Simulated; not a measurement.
Input

```yaml
crystal:
  lattice:
    - [-4.4263939346, 4.4364327611, 1.8265035369]
    - [4.4364327611, -4.4263939346, 1.8265035369]
    - [2.3104117488, 2.3104117488, -1.8081174078]
  atoms:
    - { symbol: Na, position: [0.0002158276, 0.9997841724, 0.0] }
    - { symbol: Na, position: [0.7497841724, 0.2502158276, 0.5] }
hamiltonian:
  xc: lda
  pseudopotentials:
    kind: paw
    paw:
      Na: "pseudopotentials/Na.paw"
basis:
  ecutwfc: 420
  fft_grid_basis: typed
kpoints:
  mp_grid: { grid: [12, 12, 11], shift: [0, 0, 0] }
magnetization:
  spin_polarized: false
scf:
  occupations: { method: fermi_dirac, width: 0.1 }
  lower_state_search: "off"
output:
  stress: true
```

Terminal output

```
Warning: the record states the generating functional pbe (its physics header spells it `PBE`), which answers neither for hamiltonian.xc's functional nor for the lda family's — results may be inconsistent (PPs are generated against a specific XC)
Engine: dft, x86_64-unknown-linux-gnu
Pseudopotentials: kind: paw
Pseudopotential: Na, paw, valence charge 9, recommended cutoff 420 eV (normal) 
Functional definition: SPW92
  exchange = slater_x
  correlation = pw_c
Crystal: 2 atoms, lattice volume = 74.963 Å³
Basis set: ecut = 420 eV, 1467 PW (Γ)
Bands: 13, of which v1, the nominal top of the filled ones, is band 9 counted from 1 (8 counted from 0)
Symmetry: 4 space group operations
Space group: C2/c (ITA 15), of the structure as read, at distance tolerance 4.2e-5 Å
k-points: 433 of 1584
Non-local potential: Na, projectors of the file, l = 0: 3, l = 1: 2, l = 2: 1
PAW form: soft (Blöchl's): semilocal exchange-correlation on the pseudo side does not see the compensation charge
PAW frozen core: Na, regenerated for the run's functional, and the local potential with it (the file was generated under x = pbe(κ = 0.804, μ = 0.2195149727645171), c = pbe(β = 0.06672455060314922))
PAW one-centre angular grid: Na, 110 points (default); XC on 64 Gauss nodes
Initial density: superposition of atomic densities (neutral atoms: chi_scale 0, normalization atom), corrected by the library's trained network
Initial wavefunctions: pseudopotential atomic-orbital guess
Functional: x = slater, c = lda
SCF iter   1: F=—  HF=-2933.198295 eV  |F-HF|=—  |Δ(HF+E_count)|=         —  Δρ=5.10e-3  dr2=8.10e-3  ethr=1.77e-3  ⟨swp⟩=4.2  Hψ=28655  notcnv=0
SCF iter   2: F=—  HF=-2933.191076 eV  |F-HF|=—  |Δ(HF+E_count)|=   7.22e-3  Δρ=1.48e-3  dr2=8.46e-4  ethr=4.50e-5  ⟨swp⟩=2.0  Hψ=12593  notcnv=0
SCF iter   3: F=—  HF=-2933.190803 eV  |F-HF|=—  |Δ(HF+E_count)|=   2.73e-4  Δρ=2.48e-4  dr2=4.87e-5  ethr=4.70e-6  ⟨swp⟩=2.0  Hψ=9102  notcnv=0
SCF iter   4: F=—  HF=-2933.190851 eV  |F-HF|=—  |Δ(HF+E_count)|=   4.78e-5  Δρ=1.03e-4  dr2=5.47e-6  ethr=2.70e-7  ⟨swp⟩=2.2  Hψ=9666  notcnv=0
SCF iter   5: F=—  HF=-2933.190852 eV  |F-HF|=—  |Δ(HF+E_count)|=   1.03e-6  Δρ=7.50e-5  dr2=1.99e-6  ethr=3.04e-8  ⟨swp⟩=2.0  Hψ=9557  notcnv=0
SCF iter   6: F=—  HF=-2933.190850 eV  |F-HF|=—  |Δ(HF+E_count)|=   1.49e-6  Δρ=1.85e-5  dr2=1.39e-7  ethr=1.11e-8  ⟨swp⟩=2.0  Hψ=9093  notcnv=0
SCF iter   7: F=-2933.190850 eV  HF=-2933.190850 eV  |F-HF|=4.02e-9  |Δ(HF+E_count)|=   8.85e-8  Δρ=2.73e-6  dr2=3.89e-9  ethr=5.56e-10  ⟨swp⟩=3.7  Hψ=15739  notcnv=0
SCF 1 converged in 7 iterations: F = -2933.190850 eV  dr2 = 3.89e-9
SCF converged after 7 iterations
Free energy (F): -2933.190850 eV
Harris-Foulkes:  -2933.190850 eV  (|F-HF|=4.02e-9)
Internal energy: -2933.158860 eV  (E = F + TS)
E sigma→0 (E₀):  -2933.174855 eV
Entropy (-TS):   -0.031990 eV (-15.995 meV/atom)
Fermi energy:    1.520529 eV
--- Per-component energies (eV) ---
  E_band       = -485.124408
  E_kinetic    = 239.969878
  E_local      = -2894.222159  (includes V_loc(G=0)·N_el)
  E_nonlocal   = 233.185431
  E_hartree    = 1056.901402
  E_xc         = -74.517485
  E_vxc        = -96.957964  (∫ρ·V_xc dr)
  E_paw        = -489.360343  (= ΣΔE_a)
  E_vpaw       = -80.898784  (= ΣTr[D̂ρ^β])
  E_aug_tail   = -0.000027  (compensation charges beyond the density's cutoff)
  E_ewald      = -1005.397338
  E_core_change = 0.281780  (= ΣΔE_core)
  E_smearing   = -0.031990  (= −TS)
  E_closure    = -0.000000  (closes the sum)
  Σ components = -2933.190850   (vs F -2933.190850, Δ=0.00e0)
--- Stress (GPa, compression-positive) ---
       -0.792066       0.093099       0.011984
        0.093099      -0.792066       0.011984
        0.011984       0.011984      -0.828443
  P = ⅓ Tr σ = -0.8042 GPa (-8.042 kbar)
```

Command:

```sh
dft run input.yaml --threads 2 --pin off --max-ram 5120MiB --backend cpu --events-out ev --progress --plain --runs-dir out
```

On 2 threads of Intel(R) Xeon(R) Platinum 8488C (Sapphire Rapids) (shared host) this took about 5.6 s of wall time and 11 s of CPU time.
